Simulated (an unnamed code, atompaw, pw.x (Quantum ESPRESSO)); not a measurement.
## pw.x on fcc Al: one setting changed

Potential: PAW, atompaw 4.2.0.5, PBEsol; core [Ne], reference 3s2 3p1; waves: 3s (bound): rc 2.30 bohr; 3s channel at 2.05 Ry: rc 2.30 bohr; 3p (bound): rc 1.90 bohr; 3p channel at 0.4 Ry: rc 1.90 bohr; 3d channel at -0.05 Ry: rc 1.80 bohr; local part: troulliermartins scheme with l = 3 at 0 Ry, radius 2.20 bohr; core correction: smooth core density matched at 1.20 bohr; augmentation: besselshape compensation charge, radius 1.70 bohr; PAW radius 2.30 bohr; waves and projectors: custom rrkj gramschmidtortho.

The reference run (k-mesh 14³, cutoffs 40/400 Ry, Fermi–Dirac 0.01 Ry, mixing_beta 0.4, conv_thr 1e-9, no spin) gives -0.15 GPa at 16.207 Å³/atom, where all-electron LAPW gives -0.16 GPa. This run, with its own iteration cap, changes ecutwfc to 5, a wrong or extreme entry chosen on purpose.

```
&control
  calculation='scf', prefix='x', pseudo_dir='./', outdir='./tmp', tstress=.true., disk_io='none'
/
&system
  ibrav=0, nat=1, ntyp=1, ecutwfc=5, ecutrho=400, nbnd=8,
  occupations='smearing', smearing='fd', degauss=0.01
/
&electrons
  conv_thr=1e-09, mixing_beta=0.4, electron_maxstep=70
/
ATOMIC_SPECIES
Al 1.0 Al.UPF
CELL_PARAMETERS angstrom
  0.00000000 2.00858807 2.00858807
  2.00858807 0.00000000 2.00858807
  2.00858807 2.00858807 0.00000000
ATOMIC_POSITIONS crystal
Al 0.0000 0.0000 0.0000
K_POINTS automatic
14 14 14 0 0 0
```

```bash
pw.x < Al.scf.in > Al.scf.out
```

Q: How does the run end?

A: It stops with "cdiaghg: S matrix not positive definite".

```
Message from routine setup:
     using ibrav=0 with symmetry is DISCOURAGED, use correct ibrav instead
     lattice parameter (alat)  =       5.3679  a.u.
     unit-cell volume          =     109.3703 (a.u.)^3
     number of electrons       =         3.00
     number of Kohn-Sham states=            8
     kinetic-energy cutoff     =       5.0000  Ry
     charge density cutoff     =     400.0000  Ry
     scf convergence threshold =      1.0E-09
     Exchange-correlation= SLA PW PSX PSC
     number of k points=   104  Fermi-Dirac smearing, width (Ry)=  0.0100
     negative rho (up, down):  3.768E-02 0.000E+00
     iteration #  1     ecut=     5.00 Ry     beta= 0.40
     Error in routine cdiaghg (32):
     S matrix not positive definite
```

The run took about 1 s on one core of a shared host (AMD EPYC 9R45 96-Core Processor, 96 threads, 376 GiB, load 36).

Quantum ESPRESSO was version 7.5.
